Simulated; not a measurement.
# RbBrF6: properties at the relaxed cell

One table from this session's results is given with a row withheld; the runs are named, their logs left out.

Program: an electronic-structure code. Level of theory: DFT PBE, scalar-relativistic, plane waves, PAW. These are calculated values, not measurements.

**The system as given**

Symmetry: R-3, No. 148, trigonal system. Conventional cell: a = 8.000 Å, b = 8.000 Å, c = 7.879 Å, α = 90.00°, β = 90.00°, γ = 120.00°. Br (site symmetry -3) has 6 F at 1.90 Å as nearest neighbours. Rb (site symmetry -3) has 12 F at 3.10 to 3.21 Å as nearest neighbours. F (site symmetry 1) has 1 Br at 1.90 Å as nearest neighbours.

As a file:

```cif
data_structure
_symmetry_space_group_name_H-M 'P 1'
_symmetry_Int_Tables_number 1
_cell_length_a 5.3131
_cell_length_b 5.3131
_cell_length_c 5.3131
_cell_angle_alpha 97.671
_cell_angle_beta 97.671
_cell_angle_gamma 97.671
_cell_volume 145.55
loop_
_atom_site_label
_atom_site_type_symbol
_atom_site_fract_x
_atom_site_fract_y
_atom_site_fract_z
_atom_site_occupancy
Br1 Br 0.00000 0.00000 0.00000 1
Rb1 Rb 0.50000 0.50000 0.50000 1
F1 F 0.27110 0.23409 0.92232 1
F2 F 0.72890 0.76591 0.07768 1
F3 F 0.92232 0.27110 0.23409 1
F4 F 0.07768 0.72890 0.76591 1
F5 F 0.23409 0.92232 0.27110 1
F6 F 0.76591 0.07768 0.72890 1
```

This cell was relaxed beforehand with the same method: volume 18.19 Å³/atom, gap on the mesh 3.97 eV.

The first run:

Input file input.yaml:

```yaml
crystal:
  lattice:
    - [3.9997980205, 2.3092844638, 2.6263245182]
    - [-3.9997980205, 2.3092844638, 2.6263245182]
    - [0.0, -4.6185689277, 2.6263245182]
  atoms:
    - { symbol: Br, position: [1.0, 0.0, 0.0] }
    - { symbol: Rb, position: [0.5, 0.5, 0.5] }
    - { symbol: F, position: [0.2711034651, 0.2340937481, 0.9223216094] }
    - { symbol: F, position: [0.7288965349, 0.7659062519, 0.0776783906] }
    - { symbol: F, position: [0.9223216094, 0.2711034651, 0.2340937481] }
    - { symbol: F, position: [0.0776783906, 0.7288965349, 0.7659062519] }
    - { symbol: F, position: [0.2340937481, 0.9223216094, 0.2711034651] }
    - { symbol: F, position: [0.7659062519, 0.0776783906, 0.7288965349] }
basis:
  ecutwfc: 420
kpoints:
  mp_grid: { grid: [6, 6, 6] }
hamiltonian:
  xc: pbesol
scf:
  occupations: { method: gaussian, width: 0.02 }
output:
  forces: true
  stress: true
  eigenvalues: true
relax:
  adjacent_minimum: "off"
  f_tol: 0.005
  max_steps: 50
  cell: { stress_tol: 0.05 }
```

Launch:

```bash
$ dft run input.yaml --threads 4 --pin off --max-ram 10240MiB --backend cpu --events-out ev --progress --plain --runs-dir out
```

Steps of the session up to this table: Relaxing with PBEsol; Relaxing with PBE+D3(BJ); Relaxing with LDA; Relaxing with r2SCAN.

One table of the session follows, with a row left open; its other results are not shown here.

It belongs to the step «Relaxed cells side by side». 

| functional | a (Å) | b (Å) | c (Å) | volume (Å³/atom) | gap on the mesh (eV) |
| --- | --- | --- | --- | --- | --- |
| PBE | 5.313 | 5.313 | 5.313 | 18.19 | 3.97 |
| PBEsol | ? | ? | ? | ? | ? |
| PBE+D3(BJ) | 5.186 | 5.186 | 5.186 | 16.96 | 3.98 |
| LDA | 4.908 | 4.908 | 4.908 | 14.37 | 4.05 |
| r2SCAN | 5.082 | 5.082 | 5.082 | 15.96 | 4.30 |

Estimate the missing values for PBEsol.

**Answer.** a (Å): 5.165; b (Å): 5.165; c (Å): 5.165; volume (Å³/atom): 16.71; gap on the mesh (eV): 4.03. In the column «a (Å)» it lies between r2SCAN (5.082) and PBE+D3(BJ) (5.186).

Wall-clock times with 8 atoms in the input, where recorded: PBE cell relaxation, 5.2 s; PBEsol cell relaxation, 29 s; PBE+D3(BJ) cell relaxation, 37 s; LDA cell relaxation, 41 s; r2SCAN cell relaxation, 50 s. They ran on 4 threads of AMD EPYC 7B13 (Zen 3). The times give a sense of scale, and aren't a controlled comparison. The hosts were shared, and the program was a development build.
